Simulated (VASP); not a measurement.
The system is BeBr2.

```
Be Br
1.0
     3.48533    0.00000    0.00000
    -1.74266    3.01838    0.00000
     0.00000    0.00000    6.09968
Be Br
1 2
Direct
  0.00000 0.00000 0.00000
  0.33333 0.66667 0.22399
  0.66667 0.33333 0.77601
```

The cell was built by a generator and needn't be a form met in nature.

Base run:

| Item | Value |
| --- | --- |
| Program | VASP 6.6.1 |
| Functional | r2SCAN |
| Potentials or basis | VASP PAW PBE potentials, release 64 (Be, Br) |
| Cutoff | 520 eV |
| k mesh | 6 × 6 × 4 |
| Occupations | gaussian, width 0.01 eV |
| Spin | no spin polarisation |

Its results: band gap on the k mesh 4.84 eV, indirect (least direct gap 5.34 eV); pressure 0.8 GPa; largest force 0.040 eV/Å.

The run is repeated on the same cell with these changes: functional from r2SCAN to HSE06; k mesh from 6 × 6 × 4 to 6 × 6 × 2. What comes out?

Band gap on the k mesh 5.40 eV, indirect (least direct gap 5.91 eV); pressure 0.0 GPa; largest force 0.201 eV/Å.

Several settings changed at once, so the effect can't be laid on one alone.

Caveats: some runs use coarse meshes; the PAW data sets were made with another functional, which shifts forces and pressure a little; this functional lacks dispersion, which binds the layers, so the pressure and a relaxed spacing across them are unreliable (some runs).

A k mesh can miss the band edges.

Wall time of the runs with 3 atoms in the input: r2SCAN single point, 48 s; HSE06 single point, 5.4 min. They ran on one MPI rank of Intel Xeon 6975P-C (Granite Rapids). Launch command: `mpirun -np 1 vasp_std > vasp.out`. This isn't a like-for-like benchmark. The hosts were shared with other jobs, which can slow a run.
